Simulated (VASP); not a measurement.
# SiCH₆: convergence, nudged elastic band

SiCH₆, molecule in box, 8 atoms in the cell. SCAN, nudged elastic band; PAW potentials C, Si, H (PBE set). VASP 6.6.1.

Wanted: barrier within 0.02 eV.

Path: methyl rotation in CH3SiH3; Moving images: 3.

The series start from Cutoff ENCUT (eV): 400; SCF threshold EDIFF (eV): 1e-5; PREC: Normal; LREAL: no. Each series keeps the choices made before it, and each single choice may use up half of a tolerance. Times cover all steps of a run.

## Cutoff ENCUT (eV)

| Cutoff ENCUT (eV) | Barrier (eV) |
|---|---|
| 350 | 0.070 |
| 400 | 0.068 |
| 450 | 0.070 |
| 500 | 0.070 |
| 550 | 0.069 |
| 600 (reference) | 0.069 |

Chosen: 350, the loosest value from which every tighter one stays within half of the tolerance.

## SCF threshold EDIFF (eV)

| SCF threshold EDIFF (eV) | Barrier (eV) |
|---|---|
| 0.001 | 0.070 |
| 0.0001 | 0.070 |
| 1e-5 | 0.070 |
| 1e-6 (reference) | 0.070 |

Chosen: 0.001.

## All choices together

| Input | Barrier (eV) |
|---|---|
| chosen settings | 0.070 |
| reference settings throughout | 0.069 |

The tolerance is met.

## The input

INCAR.step1:
```
SYSTEM = SiH6C
PREC     = Normal         ! precision mode
ENCUT    = 350            ! plane-wave cutoff, eV
EDIFF    = 0.001          ! SCF threshold, eV
ISMEAR   = 0              ! smearing method
SIGMA    = 0.01           ! smearing width, eV
ISYM     = 0            
LREAL    = .False.        ! projectors in reciprocal space
LASPH    = .True.         ! aspherical terms in the spheres
NELM     = 100            ! most SCF steps
ALGO     = Normal         ! electronic algorithm
LWAVE    = .False.        ! write WAVECAR
LCHARG   = .False.        ! write CHGCAR
METAGGA  = SCAN           ! meta-GGA
LMIXTAU  = .True.       
IBRION   = 2              ! ionic algorithm
NSW      = 100            ! ionic steps
ISIF     = 2              ! what is computed and relaxed
EDIFFG   = -0.02          ! ionic threshold
POTIM    = 0.5            ! step
```

INCAR.step3, as INCAR.step1 but for:
```
- IBRION = 2
- NSW = 100
- ISIF = 2
- EDIFFG = -0.02
- POTIM = 0.5
+ IBRION = 1
+ POTIM = 0.3
+ NSW = 200
+ EDIFFG = -0.05
+ SPRING = -5
+ IMAGES = 3
```

KPOINTS:
```
k-points
0
Gamma
  1 1 1
```

00/POSCAR:
```
SiH6C
1.0
    9.0000000000      0.0000000000      0.0000000000
    0.0000000000      9.5000000000      0.0000000000
    0.0000000000      0.0000000000     10.0000000000
C Si H
1 1 6
Direct
    0.4999957720      0.4996891723      0.4004906389
    0.4999911920      0.5001680000      0.5871461726
    0.5000024571      0.3922959537      0.3608070415
    0.4017728642      0.5536030434      0.3609196604
    0.5982386566      0.5536029653      0.3609611622
    0.5000006409      0.6464206601      0.6387419651
    0.3664417509      0.4271101098      0.6389249568
    0.6335566663      0.4271100953      0.6389002025
```

01/POSCAR:
```
SiH6C
1.0
    9.0000000000      0.0000000000      0.0000000000
    0.0000000000      9.5000000000      0.0000000000
    0.0000000000      0.0000000000     10.0000000000
C Si H
1 1 6
Direct
    0.5000001424      0.4998438763      0.3973657782
    0.4999973242      0.5000766937      0.5815346948
    0.5000607583      0.3920405022      0.3594015681
    0.4013995535      0.5538049294      0.3594561946
    0.5985511870      0.5539014326      0.3594785207
    0.4247884674      0.6235168066      0.6431609808
    0.4248412628      0.3767111550      0.6432606715
    0.6503613044      0.5001046043      0.6432333912
```

02/POSCAR:
```
SiH6C
1.0
    9.0000000000      0.0000000000      0.0000000000
    0.0000000000      9.5000000000      0.0000000000
    0.0000000000      0.0000000000     10.0000000000
C Si H
1 1 6
Direct
    0.5000000000      0.5000000000      0.3994374500
    0.5000000000      0.5000000000      0.5874543500
    0.5000000000      0.3926566316      0.3602477500
    0.4018733333      0.5536716842      0.3602477500
    0.5981266667      0.5536716842      0.3602477500
    0.3661284459      0.5732228421      0.6397522500
    0.4999999993      0.3535543146      0.6397522500
    0.6338715548      0.5732228433      0.6397522500
```

03/POSCAR:
```
SiH6C
1.0
    9.0000000000      0.0000000000      0.0000000000
    0.0000000000      9.5000000000      0.0000000000
    0.0000000000      0.0000000000     10.0000000000
C Si H
1 1 6
Direct
    0.4999966417      0.4998723078      0.3973510721
    0.4999977414      0.5000670221      0.5814835250
    0.4999422682      0.3920945486      0.3593469892
    0.4014934494      0.5539025704      0.3594114958
    0.5985662288      0.5538068046      0.3594281463
    0.3496819451      0.5000973376      0.6433058726
    0.5751172602      0.3767158589      0.6433061239
    0.5752044652      0.6234435500      0.6432585751
```

04/POSCAR:
```
SiH6C
1.0
    9.0000000000      0.0000000000      0.0000000000
    0.0000000000      9.5000000000      0.0000000000
    0.0000000000      0.0000000000     10.0000000000
C Si H
1 1 6
Direct
    0.4999962164      0.4997454322      0.4004586519
    0.4999930761      0.5001409270      0.5870387517
    0.5000016292      0.3924043574      0.3606960798
    0.4018517910      0.5536056910      0.3608256344
    0.5981579346      0.5536046104      0.3608619216
    0.3665057457      0.4270968409      0.6390440778
    0.6334916584      0.4270965397      0.6390274864
    0.5000019486      0.6463056014      0.6389391964
```

POSCAR.step1:
```
SiH6C
1.0
    9.0000000000      0.0000000000      0.0000000000
    0.0000000000      9.5000000000      0.0000000000
    0.0000000000      0.0000000000     10.0000000000
C Si H
1 1 6
Direct
    0.5000000000      0.5000000000      0.3994374500
    0.5000000000      0.5000000000      0.5874543500
    0.5000000000      0.3926566316      0.3602477500
    0.4018733333      0.5536716842      0.3602477500
    0.5981266667      0.5536716842      0.3602477500
    0.5000000000      0.6464456842      0.6397522500
    0.3661284444      0.4267771579      0.6397522500
    0.6338715556      0.4267771579      0.6397522500
```

POSCAR.step2:
```
SiH6C
1.0
    9.0000000000      0.0000000000      0.0000000000
    0.0000000000      9.5000000000      0.0000000000
    0.0000000000      0.0000000000     10.0000000000
C Si H
1 1 6
Direct
    0.5000000000      0.5000000000      0.3994374500
    0.5000000000      0.5000000000      0.5874543500
    0.5000000000      0.3926566316      0.3602477500
    0.4018733333      0.5536716842      0.3602477500
    0.5981266667      0.5536716842      0.3602477500
    0.3661284459      0.4267771579      0.6397522500
    0.6338715548      0.4267771567      0.6397522500
    0.4999999993      0.6464456854      0.6397522500
```

Commands (each step's output is kept before the next begins):
```
cat potpaw_PBE.64/C/POTCAR potpaw_PBE.64/Si/POTCAR potpaw_PBE.64/H/POTCAR > POTCAR
cp INCAR.step1 INCAR
cp POSCAR.step1 POSCAR
mpirun -np 2 vasp_gam > vasp.out
cp POSCAR.step2 POSCAR
mpirun -np 2 vasp_gam > vasp.out
# 00 and 04 hold the relaxed ends, the second shifted as a whole so that the mean position stays; the images between are interpolated (pair-distance (IDPP), through a guessed midpoint)
cp INCAR.step3 INCAR
mpirun -np 3 vasp_gam > vasp.out
```

The chosen input took VASP 6.6.1 411 s on 3 cores (Intel Xeon Platinum 8259CL @ 2.50GHz (Skylake/Cascade Lake)), a shared host.
